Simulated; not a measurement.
## Replacing Th in ThSb

Level of theory: DFT, r²SCAN, scalar-relativistic, spin polarisation where moments were expected; plane waves with PAW datasets, Gaussian smearing of 0.05 eV.

ThSb was relaxed to zero pressure in the WC-type structure, built from a prototype.

The structure is hexagonal, space group P-6m2 (No. 187). Conventional cell: a = 4.271 Å, b = 4.271 Å, c = 4.140 Å, α = 90.00°, β = 90.00°, γ = 120.00°. Around Th (site symmetry -6m2) lie 6 Sb at 3.22 Å. Sb (site symmetry -6m2) is surrounded by 6 Th at 3.22 Å. Neighbours are those within 15 % of a site's shortest distance, so a longer bond may be listed from one end only.

Results for ThSb: a (Å) 4.271, c (Å) 4.140, V (Å³/atom) 32.69, shortest unlike bond (Å) 3.22, gap (eV) metal, B0 (GPa) 73, E_f (eV/atom) -0.91.

Problem. All Th is replaced by Ac and the cell relaxed again in the same space group. What comes out?

Solution. AcSb: a (Å) 4.643, c (Å) 4.266, V (Å³/atom) 39.83, shortest unlike bond (Å) 3.43, gap (eV) under 0.1, B0 (GPa) 47, E_f (eV/atom) -1.28.

The volume changes by +21.8 %, or +6.8 % in mean length, and the shortest unlike bond by 0.21 Å. The bulk modulus goes from 72.9 to 46.9 GPa. The formation energy moves by -0.37 eV/atom, so AcSb is the more strongly bound against its own elements. Th has the higher nuclear charge in the same period and gives more electrons to the bonding (4 for Th, 3 for Ac), so its cell is the smaller.

Cutoffs: 500 eV for ThSb, 600 eV for AcSb. Whether ThSb and AcSb form in this structure isn't claimed. The heavy elements are treated without spin–orbit coupling. The PAW datasets were made for PBE. Gaps are (generalised) Kohn–Sham gaps. E_f is the formation energy from the elements run alike, at 0 K, without zero-point energy; it is good to about 0.01 eV/atom as a calculation.

All runs used the PAW datasets of the set soft_2.

Wall times with 2 atoms in the input, where recorded: r2SCAN fixed-volume relaxation (10 runs), 29 s to 2.2 min each; r2SCAN single point (2 runs), 43 s to 2.4 min each. They ran on 2 threads of Arm Neoverse V2 (where recorded). The times give a sense of scale, and aren't a controlled comparison. Some hosts were shared with other jobs. The program was a development build.
